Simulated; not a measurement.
SiO$_{2}$: short dynamics, then relaxation

A packing of 18 atoms, thrown in at random and pushed apart as soft spheres with like charges further apart (12 O, 6 Si) went through Langevin stages in a fixed cell of 14.40 Å³/atom, at one k point, without spin and with a Fermi–Dirac width of kT (0.05 eV at least). All numbers below come from an electronic-structure code, DFT PBE, scalar-relativistic, plane waves, PAW.

| thermostat (K) | duration (fs) | friction (1/fs) | cutoff (eV) | mean T (K) | mean P (GPa) | mean square displacement (Å²) |
| --- | --- | --- | --- | --- | --- | --- |
| 3400 | 48 | 0.030 | 320 | 5185 | -0.9 | 0.79 |
| 3400 | 394 | 0.005 | 420 | 4486 | 5.4 | 3.07 |
| 2450 | 354 | 0.005 | 420 | 2652 | 7.8 | 0.78 |
| 1360 | 400 | 0.015 | 420 | 1221 | 5.0 | 0.70 |
| 300 | 200 | 0.015 | 420 | 415 | 5.3 | 0.08 |

Means run over the second half of a stage; pressure includes the kinetic part; displacements count from the stage's start, the atoms' common shift taken off. In so short a run the atoms moved about a bond length or less in the hot stages, so this is an annealed packing, not a quenched equilibrium liquid.

Cell and atoms were then relaxed on coarser meshes and computed once more: Cutoff 420 eV; k points 3×3×3 on the computed 18-atom cell (Γ-centred); Gaussian smearing, width 0.02 eV; no spin polarisation.

Problem. What structure is left?

Solution. One draw of many: 15.64 Å³/atom with a gap on the mesh of 5.66 eV, 2.76 eV/atom below the elements' standard states (static lattices, no corrections for gases) (a random packing after short dynamics, relaxed).

Counting as bonded all pairs within 1.2 times the summed covalent radii:

```
atom → neighbour mean count mean length (Å) spread (Å)
          O → Si        2.00             1.63        0.01
          Si → O        4.00             1.63        0.01
```

Angles between all pairs of such bonds at an atom (mean ± spread): 148 ± 11° at O, 110 ± 1° at Si.

```yaml
crystal:
  lattice:
    - [6.04607, -0.06544, 0.57519]
    - [-0.07568, 6.60338, 0.00087]
    - [0.55085, 0.03363, 7.10261]
  atoms:
    - { symbol: Si, position: [0.35309, 0.58999, 0.00969] }
    - { symbol: Si, position: [0.06160, 0.25259, 0.84545] }
    - { symbol: Si, position: [0.26883, 0.91432, 0.32116] }
    - { symbol: Si, position: [0.64744, 0.25176, 0.16107] }
    - { symbol: Si, position: [0.85815, 0.17530, 0.49877] }
    - { symbol: Si, position: [0.42951, 0.92272, 0.70168] }
    - { symbol: O, position: [0.23159, 0.72299, 0.18754] }
    - { symbol: O, position: [0.74729, 0.31731, 0.35286] }
    - { symbol: O, position: [0.33655, 0.82924, 0.51812] }
    - { symbol: O, position: [0.46349, 0.06822, 0.21250] }
    - { symbol: O, position: [0.84633, 0.17102, 0.99745] }
    - { symbol: O, position: [0.16373, 0.45491, 0.92934] }
    - { symbol: O, position: [0.03313, 0.02947, 0.36817] }
    - { symbol: O, position: [0.66505, 0.04140, 0.63167] }
    - { symbol: O, position: [0.53777, 0.44832, 0.08065] }
    - { symbol: O, position: [0.24686, 0.07590, 0.81582] }
    - { symbol: O, position: [0.47710, 0.73965, 0.84055] }
    - { symbol: O, position: [0.98667, 0.30952, 0.64119] }
```

An odd mesh misses points on the zone edge, so a gap read on it can be too wide.

Cost: 6 runs of about 37 core-minutes in all (earlier runs that led there not counted), on Intel Xeon Processor @ 2.50GHz (Skylake/Cascade Lake) (shared hosts).